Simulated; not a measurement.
A crystal relaxed with r2SCAN has space group R3m:H (No. 160) and a = 4.471 Å, c = 22.070 Å.

| atom | site | x | y | z |
| --- | --- | --- | --- | --- |
| Zn | 3a | 0.6667 | 0.3333 | 0.3329 |
| Xx | 3a | 0.3333 | 0.6667 | 0.1682 |
| Te | 3a | 0.3333 | 0.6667 | 0.2962 |
| Te | 3a | 0.0000 | 0.0000 | 0.1193 |

The r2SCAN gap is direct at Γ: 1.22 eV. The HSE06 gap is direct at Γ: 1.64 eV. Meshes: r2SCAN 6×6×6, HSE06 4×4×4.

Q: Which element is Xx?
A. Hg
B. Mg
C. Cd

A: C. Xx is Cd: an ordered 4-atom cell of ZnCdTe2 on the zincblende lattice (R3m). Zn has 4 Te at 2.64–2.70 Å; Cd has 4 Te at 2.80–2.83 Å; Te has 3 Zn at 2.70 Å and 1 Cd at 2.83 Å; Te has 1 Zn at 2.64 Å and 3 Cd at 2.80 Å.

Simulation only: spin-unpolarised, and no claim that this is the phase found in nature.

No spin-orbit coupling is included; it can move band edges with weight on the heavy atoms by tenths of an eV.

Cost: 6 timed runs behind this (inputs of 4 atoms) took 22 s to 7 min of wall time each (median 92 s), on 2 threads (processor not recorded). Among them: r2SCAN single point, 27 s; HSE06 single point, 7 min. Each time covers all that its run computed. The program was a development build.
